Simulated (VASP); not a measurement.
# BeTe: GW0, energies updated in G, by functional

BeTe, F-43m (no. 216), 2 atoms in the cell.

| Functional | Quasiparticle gap on the mesh (eV) | Gap of the starting point on the mesh (eV) | Quasiparticle gap at the zone centre (eV) | Starting gap at the zone centre (eV) | Correction of the gap between the band edges on the mesh (eV) | Time (s) |
|---|---|---|---|---|---|---|
| LDA | 2.75 | 1.74 | 4.73 | 3.54 | 1.01 | 166 |
| PBE | 2.79 | 1.84 | 4.75 | 3.56 | 0.95 | 159 |
| PBEsol | 2.74 | 1.72 | 4.71 | 3.55 | 1.02 | 167 |
| r2SCAN | 2.91 | 2.20 | 4.89 | 3.96 | 0.71 | 193 |
| HSE06 | 2.99 | 2.55 | 4.99 | 4.44 | 0.44 | 322 |
| PBE0 | 3.14 | 3.25 | 5.16 | 5.16 | -0.10 | 259 |
| HSE03 | 2.94 | 2.36 | 4.94 | 4.24 | 0.58 | 324 |
| SCAN | 2.86 | 2.11 | 4.85 | 3.93 | 0.75 | 179 |

Limits: spin-orbit coupling is left out, which can change the gap by several tenths of an eV or more with Te; the gaps are those between levels on the mesh, so a band edge that lies off it isn't seen.

## Input of the first row

INCAR.step1:
```
PREC = Accurate
ENCUT = 300
ISMEAR = 0
SIGMA = 0.05
LASPH = True
LREAL = False
GGA = CA
ALGO = Normal
EDIFF = 1E-8
NELM = 150
LWAVE = True
LCHARG = False
KPAR = 4
```

INCAR.step2, as INCAR.step1 but for:
```
- ALGO = Normal
- NELM = 150
+ ALGO = Exact
+ NELM = 1
+ ISTART = 1
+ NBANDS = 196
+ LOPTICS = True
```

INCAR.step3:
```
PREC = Accurate
ENCUT = 300
ISMEAR = 0
SIGMA = 0.05
LASPH = True
LREAL = False
GGA = CA
ALGO = EVGW0
NBANDS = 196
NBANDSGW = 12
ENCUTGW = 160
NOMEGA = 96
PRECFOCK = Fast
ISTART = 1
LWAVE = False
LCHARG = False
NELMGW = 4
OMEGAMAX = 20
KPAR = 4
```

KPOINTS:
```
k-points
0
Gamma
  4 4 4
```

POSCAR:
```
BeTe
1.0
    0.0000000000      2.7700000000      2.7700000000
    2.7700000000      0.0000000000      2.7700000000
    2.7700000000      2.7700000000      0.0000000000
Te Be
1 1
Direct
    0.7500000000      0.7500000000      0.7500000000
    0.0000000000      0.0000000000      0.0000000000
```

Commands (each step's output is kept before the next begins):
```
cat potpaw_LDA.64/Te_GW/POTCAR potpaw_LDA.64/Be_GW/POTCAR > POTCAR
cp INCAR.step1 INCAR
mpirun -np 4 vasp_std > vasp.out
cp INCAR.step2 INCAR
mpirun -np 4 vasp_std > vasp.out
cp INCAR.step3 INCAR
mpirun -np 4 vasp_std > vasp.out
```

Changes of the last row against the first:
```
(all steps)
- GGA = CA
+ METAGGA = SCAN
+ LMIXTAU = True
- cat potpaw_LDA.64/Te_GW/POTCAR potpaw_LDA.64/Be_GW/POTCAR > POTCAR
+ cat potpaw_PBE.64/Te_GW/POTCAR potpaw_PBE.64/Be_GW/POTCAR > POTCAR
```

VASP 6.6.1 took 166 s on 4 cores (Intel Xeon Platinum 8375C @ 2.90GHz (Ice Lake)), a shared host.
